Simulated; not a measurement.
Level of theory: DFT PBE, scalar-relativistic, plane waves, PAW. Settings: cutoff 420 eV, Γ-centred meshes spaced at most about 0.3 Å⁻¹, and about 0.25 Å⁻¹ or finer for metals (2π included), Gaussian smearing. Spin is collinear.

These are static total energies at zero pressure.

Two forms of Ni3Pt2 were relaxed alike.

A. (parallel moments up to 0.8 μB)

```
Ni Pt
1.0
     2.67732    0.00000    0.00000
    -1.33866    2.31863    0.00000
     0.00000    0.00000   21.30444
Ni Pt
6 4
Direct
  0.33333 0.66667 0.95533
  0.33333 0.66667 0.36523
  0.33333 0.66667 0.54511
  0.66667 0.33333 0.04467
  0.66667 0.33333 0.45489
  0.66667 0.33333 0.63477
  0.33333 0.66667 0.14623
  0.33333 0.66667 0.73597
  0.66667 0.33333 0.26403
  0.66667 0.33333 0.85377
```

B. (parallel moments up to 0.8 μB)

```
Ni Pt
1.0
     1.34371    0.77579   10.50904
    -1.34371    0.77579   10.50904
     0.00000   -1.55159   10.50904
Ni Pt
3 2
Direct
  0.30315 0.30315 0.30315
  0.50000 0.50000 0.50000
  0.69685 0.69685 0.69685
  0.90133 0.90133 0.90133
  0.09867 0.09867 0.09867
```

**Question.** Which would you expect to be lower, and how large is the difference?

**Answer.** B is lower, by 80 meV/atom. A has Ni and Pt ordered on hcp sites, space group P-3m1 (No. 164), 13.2 Å³/atom and no gap on its mesh; B has Ni and Pt ordered on fcc sites, space group R-3m (No. 166), 13.1 Å³/atom and no gap. Counting all near atoms (those within 1.25 times the shortest distance at each site; a plus sign parts nearer from farther groups), A has Ni 12, Pt 9+3 and B has Ni 12, Pt 12. In A, Ni on its first site has 3 Ni at 2.45 Å, 3 Pt at 2.66 Å and 6 Ni at 2.68 Å; around Ni on its second site lie 3 Ni at 2.46 Å, 3 Pt at 2.65 Å and 6 Ni at 2.68 Å; Pt on its first site has 3 Ni at 2.66 Å, 6 Pt at 2.68 Å and 3 Pt at 2.95 Å; 2 more sites not described. In B, Ni on a site of symmetry 3m has 3 Ni at 2.46 Å, 3 Pt at 2.66 Å and 6 Ni at 2.69 Å; Ni on a site of symmetry -3m has 6 Pt at 2.65 Å and 6 Ni at 2.69 Å; Pt is surrounded by 6 Ni at 2.65–2.66 Å and 6 Pt at 2.69 Å. Both come from invented guesses. The lowest form computed isn't among them: it has Ni and Pt ordered on fcc sites, space group C2/m (No. 12), 13.0 Å³/atom and lies 53 meV/atom below the best shown.

Spin–orbit coupling, which can matter for Pt, is left out. Another magnetic order may lie lower. Cells relaxed within their symmetry can be saddle points. Some candidate types were left out of the draw beforehand, so a known form may be missing.
